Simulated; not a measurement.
Method: DFT PBE, scalar-relativistic, plane waves, PAW. All cells share a 420 eV cutoff and Γ-centred k meshes spaced about 0.3 Å⁻¹ or finer (0.25 for metals, 2π included). No spin polarisation in the final relaxations.

Temperature and zero-point effects are left out. All come from trial cells, and lower structures may exist.

Task: These unrelaxed guesses for HfCl6 are each relaxed within their symmetry. Order them by the energy at which they end, lowest first.
A.

```
Hf Cl
1.0
     3.13039    1.80733    5.69326
    -3.13039    1.80733    5.69326
     0.00000   -3.61466    5.69326
Hf Cl
1 6
Direct
  0.00000 0.00000 0.00000
  0.77519 0.37630 0.08190
  0.22481 0.62370 0.91810
  0.37630 0.08190 0.77519
  0.08190 0.77519 0.37630
  0.62370 0.91810 0.22481
  0.91810 0.22481 0.62370
```

B.

```
Hf Cl
1.0
     6.32633    0.00000    0.00000
    -3.16316    5.47876    0.00000
     0.00000    0.00000    6.12119
Hf Cl
1 6
Direct
  0.00000 0.00000 0.15634
  0.77153 0.22847 0.12680
  0.77153 0.54305 0.12680
  0.45695 0.22847 0.12680
  0.33333 0.66667 0.21586
  0.00000 0.00000 0.45420
  0.33333 0.66667 0.51793
```

C.

```
Hf Cl
1.0
     8.00000    0.00000    0.00000
     0.00000    7.40000    0.00000
     0.00000    0.00000    6.20000
Hf Cl
2 12
Cartesian
  0.0000 6.4010 4.6500
  0.0000 0.9990 1.5500
  4.0000 1.8500 1.5500
  4.0000 3.8480 1.5500
  4.0000 5.5500 4.6500
  4.0000 3.5520 4.6500
  6.6400 4.7360 3.6890
  1.3600 4.7360 5.6110
  6.5600 6.4528 0.4960
  1.4400 6.4528 2.6040
  1.3600 2.6640 2.5110
  6.6400 2.6640 0.5890
  1.4400 0.9472 5.7040
  6.5600 0.9472 3.5960
```

Result: C (ends in P2/c, 0 meV/atom), B (ends in P3m1, 26 meV/atom), A (ends in R-3, 241 meV/atom).

Weakly bound directions are ill-defined at this level, which has no dispersion term (P2/c, P3m1, R-3), and this can change margins and order among such cells. These runs have no spin–orbit coupling, which can matter for Hf. A magnetic state wasn't ruled out in cells without spin, among them R-3. With atoms moved at random, P3m1 came back. The P2/c cell has imaginary phonons, to 42i cm⁻¹, and moving its atoms led to a cell 16 meV/atom lower. Without a clear test, and held by symmetry: R-3.

Some structure types and database cells were kept out of the candidates from the start, so a known form may be missing.

Time and hardware: 6 of the runs behind this (PBE cell relaxation; inputs of 7 to 14 atoms) needed 13 s to 5 min of wall time each (median 31 s), on one thread of AMD EPYC 9R45 (Zen 5). Launch command: `dft run input.yaml --threads 1 --pin off --max-ram 2560MiB --backend cpu --events-out ev --progress --plain --runs-dir out`. The hosts were shared, and the program was a development build.
